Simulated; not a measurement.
# LuGe2Ru2: reading a single point

```
Ge Ru Lu
1.0
     0.00000    4.26858    0.00000
     4.26858    0.00000    0.00000
     2.13429    2.13429   -4.95766
Ge Ru Lu
2 2 1
Cartesian
  2.1343 2.1343 -1.2394
  4.2686 4.2686 -3.7182
  2.1343 4.2686 -2.4788
  4.2686 2.1343 -2.4788
  0.0000 0.0000 0.0000
```

Level: LDA, with U_eff = 3.96 eV on Ru d (all-electron-ortho-atomic projectors), spin-orbit coupling; 420 eV; 5×5×5 Γ-centred mesh; fermi-dirac occupations (width 0.0263 eV); the program, fixed geometry.

The state carries no moments; the state need not be the lowest.

(1) What does the stress say?

(2) Is there a gap?

(3) Which element gives electrons and which takes them?

(4) Where is the largest force?

Origin: a known structure type with other elements, at an estimated volume, so it need not be a known compound. Caveats: the k mesh is coarse if the cell is a metal; the SCF threshold is loose for a stress.

Results:

(1) The pressure is -14.3 GPa (compression positive), so with the atoms held at these fractions the cell would first shrink; the forces are large, so a full relaxation may end otherwise.

(2) It is a metal, with about 2.5 states/eV a cell as the mean within 0.25 eV of the Fermi level, mostly Ru d (49 %), Lu d (23 %) and Ge p (19 %).

(3) Bader charges in e: Lu +1.65, Ge -0.09, Ru -0.74. In the mean Lu gives up most and Ru takes most.

(4) The largest is on Ge1 (and as large on other atoms): 1.46 eV/Å, components (0.00, 0.00, -1.46). It makes 60° with the line to a nearest neighbour, Ru3 at 2.47 Å.

The run behind this (5 atoms in its input) took 6.4 min of wall time on 2 threads (processor not recorded). The program was a development build.
